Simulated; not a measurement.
Here is an unrelaxed guess for CdHg3Se4.

```
CELL_PARAMETERS angstrom
4.25656 0.00000 0.00000
0.00000 4.25656 6.01968
0.00000 -4.25656 6.01968
ATOMIC_POSITIONS crystal
Cd 0.50000 0.50000 0.50000
Hg 0.00000 0.50000 0.00000
Hg 0.00000 0.00000 0.50000
Hg 0.50000 0.00000 0.00000
Se 0.00000 0.87500 0.87500
Se 0.00000 0.37500 0.37500
Se 0.50000 0.37500 0.87500
Se 0.50000 0.87500 0.37500
```

Theory: DFT PBE, scalar-relativistic, plane waves, PAW. Cutoff 420 eV; k points 4×4×4 on the computed 8-atom cell (Γ-centred); Gaussian smearing, width 0.10 eV; no spin polarisation.

Energies over the elements count from the elements' standard structures at the same level, with no fitted energy shifts. The references include crystalline Hg.

Question: What does a single point on this coarse mesh give?

Answer: The pressure is 6.3 GPa (the mean over three directions, positive in compression), the largest force is 0.19 eV/Å, and the energy is −0.26 eV/atom against the elements. The shortest distance is 2.61 Å.

Question: Is it a good guess?

Answer: A fair one: relaxing gains under 0.1 eV/atom (the start's value is from the coarse mesh, so the gain is rough) in 8 ionic steps and ends at −0.32 eV/atom on the finer mesh. The symmetry stays Amm2 (No. 38). The volume per atom grows by 11.6 %, from 27.3 to 30.4 Å³. The shortest distance goes from 2.61 Å (Cd–Se and Hg–Se) to 2.69 Å (Cd–Se). Conventional cell: a = 4.421 Å, b = 8.833 Å, c = 12.470 Å. Cd is surrounded by 4 Se at 2.69 Å; Hg on a site of symmetry m has 4 Se at 2.71 Å; Se on a site of symmetry mm2 is surrounded by 4 Hg at 2.71 Å; 3 more sites not described.

The last run used an 8×6×6 mesh (in the run's order of axes) for its 8-atom cell and Gaussian smearing of 0.10 eV. These runs have no spin–orbit coupling, which can matter for Hg. The reference form of Se is held partly by dispersion forces, which this level lacks. The relaxation can't lower the symmetry of the start, and the grade says only how near the guess is to its own end. Symmetry constrained the relaxation, so the result can be a saddle point.

Wall-clock times with 8 atoms in the input, where recorded: PBE single point, 14 s; PBE cell relaxation (2 runs), 1.9 to 5.5 min each. They ran on one thread of Intel Xeon 6975P-C (Granite Rapids). Launch command: `dft run input.yaml --threads 1 --pin off --max-ram 2560MiB --backend cpu --events-out ev --progress --plain --runs-dir out`. This isn't a like-for-like benchmark. The hosts were shared, and the program was a development build.
